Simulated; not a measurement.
input.yaml

```yaml
crystal:
  lattice:
    - [0.0, 3.3377762708, 3.3377762708]
    - [3.3377762708, 0.0, 3.3377762708]
    - [3.3377762708, 3.3377762708, 0.0]
  atoms:
    - { symbol: Mg, position: [0.125, 0.125, 0.125] }
    - { symbol: Mg, position: [0.875, 0.875, 0.875] }
hamiltonian:
  xc: pbe
  pseudopotentials:
    kind: paw
    paw:
      Mg: "pseudopotentials/Mg.paw"
basis:
  ecutwfc: 420
  fft_grid_basis: typed
kpoints:
  mp_grid: { grid: [9, 9, 9], shift: [0, 0, 0] }
magnetization:
  spin_polarized: false
scf:
  occupations: { method: fermi_dirac, width: 0.1 }
  lower_state_search: "off"
output:
  stress: true
```

Output

```
Engine: dft, x86_64-unknown-linux-gnu
Pseudopotentials: kind: paw
Pseudopotential: Mg, paw, valence charge 10, recommended cutoff 420 eV (normal) 
Functional definition: PBE
  parameter kappa = 0.804
  parameter beta = 0.06672455060314922
  exchange = pbe_x(kappa = kappa, mu = beta*pi^2/3)
  correlation = pbe_c(beta = beta)
Crystal: 2 atoms, lattice volume = 74.371 Å³
Basis set: ecut = 420 eV, 1459 PW (Γ)
Bands: 14, of which v1, the nominal top of the filled ones, is band 10 counted from 1 (9 counted from 0)
Symmetry: 48 space group operations
Space group: Fd-3m (ITA 227), of the structure as read, at distance tolerance 4.2e-5 Å
k-points: 35 of 729
Non-local potential: Mg, projectors of the file, l = 0: 3, l = 1: 2, l = 2: 1
PAW form: soft (Blöchl's): semilocal exchange-correlation on the pseudo side does not see the compensation charge
PAW one-centre angular grid: Mg, 110 points (default); XC on 64 Gauss nodes
Initial density: superposition of atomic densities (neutral atoms: chi_scale 0, normalization atom), corrected by the library's trained network
Initial wavefunctions: pseudopotential atomic-orbital guess
Functional: x = pbe(κ = 0.804, μ = 0.2195149727645171), c = pbe(β = 0.06672455060314922)
SCF iter   1: F=—  HF=-3846.067974 eV  |F-HF|=—  |Δ(HF+E_count)|=         —  Δρ=7.65e-4  dr2=5.61e-4  ethr=1.77e-3  ⟨swp⟩=5.5  Hψ=2600  notcnv=0
SCF iter   2: F=—  HF=-3846.067917 eV  |F-HF|=—  |Δ(HF+E_count)|=   5.70e-5  Δρ=4.22e-4  dr2=1.86e-4  ethr=2.80e-6  ⟨swp⟩=2.7  Hψ=1083  notcnv=0
SCF iter   3: F=—  HF=-3846.068082 eV  |F-HF|=—  |Δ(HF+E_count)|=   1.65e-4  Δρ=2.21e-4  dr2=6.37e-5  ethr=9.28e-7  ⟨swp⟩=2.1  Hψ=572  notcnv=0
SCF iter   4: F=—  HF=-3846.068089 eV  |F-HF|=—  |Δ(HF+E_count)|=   6.89e-6  Δρ=1.05e-4  dr2=1.32e-5  ethr=3.18e-7  ⟨swp⟩=2.0  Hψ=556  notcnv=0
SCF iter   5: F=—  HF=-3846.068089 eV  |F-HF|=—  |Δ(HF+E_count)|=   3.53e-7  Δρ=9.05e-5  dr2=5.62e-6  ethr=6.62e-8  ⟨swp⟩=2.0  Hψ=836  notcnv=0
SCF iter   6: F=—  HF=-3846.068089 eV  |F-HF|=—  |Δ(HF+E_count)|=   1.10e-7  Δρ=4.28e-5  dr2=1.15e-6  ethr=2.81e-8  ⟨swp⟩=2.4  Hψ=766  notcnv=0
SCF iter   7: F=—  HF=-3846.068089 eV  |F-HF|=—  |Δ(HF+E_count)|=   1.57e-7  Δρ=1.51e-5  dr2=1.39e-7  ethr=5.75e-9  ⟨swp⟩=2.7  Hψ=836  notcnv=0
SCF iter   8: F=-3846.068089 eV  HF=-3846.068089 eV  |F-HF|=6.43e-9  |Δ(HF+E_count)|=   5.84e-8  Δρ=3.87e-6  dr2=9.92e-9  ethr=5.00e-10  ⟨swp⟩=3.5  Hψ=1351  notcnv=0
SCF 1 converged in 8 iterations: F = -3846.068089 eV  dr2 = 9.92e-9
SCF converged after 8 iterations
Free energy (F): -3846.068089 eV
Harris-Foulkes:  -3846.068089 eV  (|F-HF|=6.43e-9)
Internal energy: -3846.030218 eV  (E = F + TS)
E sigma→0 (E₀):  -3846.049153 eV
Entropy (-TS):   -0.037870 eV (-18.935 meV/atom)
Fermi energy:    2.210602 eV
--- Per-component energies (eV) ---
  E_band       = -786.447787
  E_kinetic    = 147.351264
  E_local      = -3769.671090  (includes V_loc(G=0)·N_el)
  E_nonlocal   = 193.011669
  E_hartree    = 1385.708214
  E_xc         = -54.628414
  E_vxc        = -70.409493  (∫ρ·V_xc dr)
  E_paw        = -585.830893  (= ΣΔE_a)
  E_vpaw       = -58.146227  (= ΣTr[D̂ρ^β])
  E_aug_tail   = -0.000006  (compensation charges beyond the density's cutoff)
  E_ewald      = -1161.970962
  E_smearing   = -0.037870  (= −TS)
  E_closure    = -0.000000  (closes the sum)
  Σ components = -3846.068089   (vs F -3846.068089, Δ=0.00e0)
--- Stress (GPa, compression-positive) ---
        1.087081       0.000000      -0.000000
        0.000000       1.087081       0.000000
       -0.000000       0.000000       1.087081
  P = ⅓ Tr σ = 1.0871 GPa (10.871 kbar)
```

Command:

```sh
dft run input.yaml --threads 1 --pin off --max-ram 3584MiB --backend cpu --events-out ev --progress --plain --runs-dir out
```

On 1 thread of Intel(R) Xeon(R) Platinum 8259CL CPU @ 2.50GHz (Skylake/Cascade Lake) (shared host) this took about 1.8 s of wall time and 1.8 s of CPU time.
